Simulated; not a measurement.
**Trial structures of HfCrN: starts and ends**

Computed with DFT PBE, scalar-relativistic, plane waves, PAW. All cells share a 420 eV cutoff and Γ-centred k meshes spaced at most about 0.3 Å⁻¹ (about 0.25 or finer for metals, 2π included). Collinear spin in cells that started with moments and kept them past the coarse steps, no spin elsewhere.

Each guess was relaxed in cell and atoms at zero pressure, within the symmetry of its start. Temperature and zero-point effects are left out. Coordination counts N atoms around Cr and Hf (those within 1.25 times the shortest such distance or 1.15 times the sum of covalent radii; the shortest distance is added where it exceeds 1.18 times the sum of covalent radii).

```tsv
guess	made from	start group	V start (Å³/atom)	end group	V end (Å³/atom)	coordination at the end	gap on mesh (eV)	largest moment (μB)	E over the lowest end (meV/atom)
1	HoCoC type	P4/mmm	13.0	P4/mmm	12.8	Hf 4, Cr 2	0	0.8	0
2	DyNiAs type	P-6m2	12.6	P-6m2	18.1	Hf 3, Cr 6 from 3.2 Å	0	4.1	901
3	DyNiAs type	P-6m2	12.6	?	?	?	?	?	?
4	LiNiN type	P-6m2	18.5	P-6m2	15.6	Hf 3, Cr 2	0	2.2	406
```

Guess 3 as it starts:

```
Hf Cr N
1.0
     3.55058    0.00000    0.00000
    -1.77529    3.07489    0.00000
     0.00000    0.00000    3.46073
Hf Cr N
1 1 1
Direct
  0.66667 0.33333 0.50000
  0.33333 0.66667 0.00000
  0.00000 0.00000 0.00000
```

**Question.** Fill in the missing row: what does this guess relax into, and where does it rank?

**Answer.** It ends in space group P-6m2 (No. 187), with a = 3.213 Å, c = 4.423 Å, 13.2 Å³/atom and no gap, without spin. It lies 0.79 eV/atom over the lowest end, above guess 4 and below guess 2. Counting N atoms around Cr and Hf, this end has Hf 6, Cr 3 and the lowest (guess 1) has Hf 4, Cr 2.

```cif
data_structure
_symmetry_space_group_name_H-M 'P-6m2'
_symmetry_Int_Tables_number 187
_cell_length_a 3.2135
_cell_length_b 3.2135
_cell_length_c 4.4234
_cell_angle_alpha 90.000
_cell_angle_beta 90.000
_cell_angle_gamma 120.000
_cell_volume 39.56
loop_
_atom_site_label
_atom_site_type_symbol
_atom_site_symmetry_multiplicity
_atom_site_Wyckoff_symbol
_atom_site_fract_x
_atom_site_fract_y
_atom_site_fract_z
_atom_site_occupancy
Hf1 Hf 1 f 0.66667 0.33333 0.50000 1
Cr1 Cr 1 c 0.33333 0.66667 0.00000 1
N1 N 1 a 0.00000 0.00000 0.00000 1
```

Formation energies are uncorrected and refer to the elements' standard structures at the same level (N₂ as a molecule).

**Question.** Is the lowest end bound against the elements?

**Answer.** Yes: its formation energy is −0.85 eV/atom. A negative formation energy is needed for stability but isn't enough: competing phases decide.

These runs have no spin–orbit coupling, which can matter for Hf. Another magnetic order may lie lower. Trial moments died out on the coarse mesh in P-6m2; another magnetic start might hold. Cells relaxed within their symmetry can be saddle points. A lower structure may well exist outside this small set. Some structure types and database cells were kept out of the candidates from the start, so a known form may be missing.

Wall-clock times with 3 atoms in the input, where recorded: PBE single point, 18 s; PBE cell relaxation (4 runs), 6.1 to 15 min each. They ran on one thread of AMD EPYC (Zen 3). Launch command: `dft run input.yaml --threads 1 --pin off --max-ram 2560MiB --backend cpu --events-out ev --progress --plain --runs-dir out`. This isn't a like-for-like benchmark. The hosts were shared, and the program was a development build.
